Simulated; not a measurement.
Nb started on a Si site next to Nb started on a Si site in α-quartz SiO2, 72 atoms, charge 0

The calculation used DFT, PBEsol, PAW, plane waves.

Command:

```sh
dft run in.yaml --threads 8 --pin off --max-ram 118750MiB --runs-dir r --events-out ev --progress --plain --backend cuda --devices 0, --max-vram 170GiB
```

The input less its lattice and atoms (starting moments on atoms near the defect: 2 μB in all):

```yaml
crystal:
  symmetry: { detect: false }
kpoints:
  mp_grid: { grid: [1, 1, 1], shift: [0.25, 0.25, 0.25] }
hamiltonian:
  xc: pbesol
magnetization:
  spin_polarized: true
scf:
  occupations: { method: fermi_dirac, width: 0.01 }
relax:
  f_tol: 0.03
  max_steps: 80
  escape_saddle: false
  adjacent_minimum: "off"
output:
  forces: true
  eigenvalues: true
  populations: true
```

Start:

```
Si Nb O
1.0
     9.90164    0.00000    0.00000
    -4.95082    8.57507    0.00000
     0.00000    0.00000   10.88588
Si Nb O
22 2 48
Direct
  0.23247 0.99571 0.16314
  0.23307 0.49769 0.16803
  0.23290 0.50262 0.66282
  0.73620 0.00333 0.17165
  0.73439 0.99780 0.66715
  0.73710 0.50057 0.16597
  0.73502 0.50159 0.66954
  0.99854 0.23636 0.33634
  0.00173 0.23867 0.83414
  0.99772 0.73392 0.33542
  0.00141 0.73614 0.83524
  0.50183 0.23719 0.33104
  0.50075 0.23397 0.83368
  0.49601 0.73361 0.33289
  0.49984 0.73602 0.82841
  0.27307 0.27168 0.99596
  0.26506 0.76918 0.99979
  0.26529 0.76267 0.49922
  0.76259 0.26204 0.99837
  0.76244 0.26165 0.50134
  0.76760 0.76334 0.00274
  0.76123 0.76369 0.49848
  0.23621 0.00250 0.66425
  0.26644 0.26420 0.50261
  0.21061 0.13538 0.10826
  0.20471 0.13498 0.60444
  0.20187 0.62980 0.10668
  0.20152 0.62990 0.60725
  0.70732 0.13343 0.10533
  0.70971 0.13576 0.60518
  0.70768 0.63584 0.10825
  0.70568 0.63310 0.60722
  0.36794 0.07403 0.27712
  0.37020 0.07442 0.77320
  0.37002 0.57374 0.27180
  0.36721 0.57454 0.77247
  0.87079 0.07506 0.27759
  0.87057 0.07311 0.77601
  0.86378 0.57310 0.27509
  0.86687 0.56960 0.77782
  0.42558 0.29100 0.43817
  0.43106 0.29293 0.94242
  0.42850 0.79191 0.44095
  0.42572 0.79249 0.94192
  0.92674 0.29284 0.43985
  0.92352 0.28938 0.94123
  0.92497 0.79056 0.43850
  0.92644 0.79387 0.93912
  0.12905 0.20318 0.39492
  0.13453 0.20704 0.89495
  0.13273 0.70390 0.39190
  0.13107 0.70152 0.89326
  0.62854 0.20418 0.39415
  0.63467 0.20476 0.89253
  0.63103 0.70653 0.39494
  0.62859 0.70251 0.89049
  0.07243 0.36821 0.22675
  0.07194 0.36484 0.72478
  0.07358 0.87002 0.22747
  0.07287 0.86441 0.72628
  0.57192 0.36477 0.22433
  0.57283 0.36946 0.72538
  0.57250 0.86715 0.22792
  0.57537 0.87153 0.72928
  0.29130 0.42431 0.06017
  0.29472 0.42765 0.55716
  0.29135 0.92766 0.05874
  0.29455 0.92716 0.56078
  0.79089 0.42676 0.05887
  0.79097 0.42968 0.56094
  0.79241 0.92528 0.05588
  0.79162 0.92738 0.56048
```

Steps:

| step | energy less the first (eV) | largest force component (eV/Å) |
| --- | --- | --- |
| start | 0.000 | 13.921 |
| 1 | -11.069 | 5.885 |
| 2 | -14.823 | 1.036 |
| 3 | -15.751 | 0.396 |
| 4 | -16.004 | 0.137 |
| 5 | -16.009 | 0.182 |
| 6 | -16.017 | 0.047 |
| 7 | -16.018 | 0.016 |

End:

```
Si Nb O
1.0
     9.90164    0.00000    0.00000
    -4.95082    8.57507    0.00000
     0.00000    0.00000   10.88588
Si Nb O
22 2 48
Direct
  0.22939 0.00183 0.16982
  0.22817 0.49791 0.16532
  0.23278 0.53433 0.67341
  0.72501 0.99149 0.16512
  0.74489 0.00032 0.66948
  0.73994 0.49246 0.16195
  0.72647 0.48171 0.66541
  0.99312 0.23125 0.32208
  0.01562 0.24621 0.82886
  0.99604 0.73192 0.33375
  0.97647 0.71029 0.84036
  0.51613 0.22573 0.32543
  0.50766 0.23558 0.84288
  0.49259 0.72850 0.33467
  0.50096 0.74626 0.84322
  0.27474 0.27195 0.99969
  0.26009 0.76758 0.00032
  0.26286 0.77540 0.49285
  0.78022 0.26915 0.00026
  0.77000 0.25673 0.49635
  0.75078 0.74834 0.00840
  0.75698 0.75133 0.50304
  0.21993 0.99203 0.67739
  0.29257 0.31141 0.48342
  0.20618 0.13629 0.10429
  0.22287 0.16564 0.60920
  0.20505 0.63446 0.10594
  0.20397 0.67329 0.62151
  0.70661 0.12942 0.10156
  0.71240 0.12808 0.60476
  0.68701 0.61384 0.11298
  0.69713 0.61581 0.60718
  0.36244 0.07039 0.27623
  0.37172 0.06230 0.80580
  0.35368 0.56291 0.27945
  0.35714 0.59146 0.78483
  0.85194 0.06676 0.27423
  0.88724 0.08340 0.76693
  0.86299 0.57069 0.27334
  0.84996 0.54443 0.77979
  0.47905 0.31949 0.42956
  0.44306 0.30595 0.94833
  0.42312 0.79126 0.44064
  0.43027 0.80910 0.94849
  0.93665 0.29261 0.43976
  0.94103 0.29055 0.94393
  0.92041 0.78228 0.44438
  0.90958 0.76172 0.95621
  0.13212 0.20184 0.36482
  0.15520 0.22182 0.88315
  0.12798 0.69652 0.38819
  0.13093 0.70688 0.88953
  0.64420 0.18790 0.38420
  0.65401 0.22136 0.89126
  0.62572 0.69931 0.39519
  0.62226 0.69853 0.90017
  0.05872 0.36433 0.21524
  0.07569 0.38332 0.72518
  0.06736 0.87033 0.23180
  0.01741 0.83943 0.73407
  0.58427 0.33868 0.20708
  0.56092 0.34714 0.72117
  0.56235 0.85579 0.22376
  0.58581 0.87861 0.73911
  0.29586 0.43026 0.06135
  0.30521 0.49207 0.55657
  0.28124 0.92448 0.06236
  0.29221 0.94681 0.52636
  0.81835 0.43637 0.05711
  0.78994 0.41559 0.55637
  0.78732 0.91460 0.06431
  0.78942 0.91297 0.56519
```

Self-consistency was reached.

Time: 9.4 s of wall time on one NVIDIA GB200 with 8 processor threads, on a host shared with other runs; peak host memory 2 GiB.

How much energy did the relaxation gain, and which atom moved most?

16.02 eV in 7 steps, from a start with small random displacements; atom 66 (O) moved 0.59 Å, the median atom 0.15 Å (drift of the whole cell removed).

The moment started at 2 μB and ended at 2.0 μB; no other spin state is shown. The program warned that the state may not be the lowest. The one k point has no symmetry partners, which can distort the end along one axis.
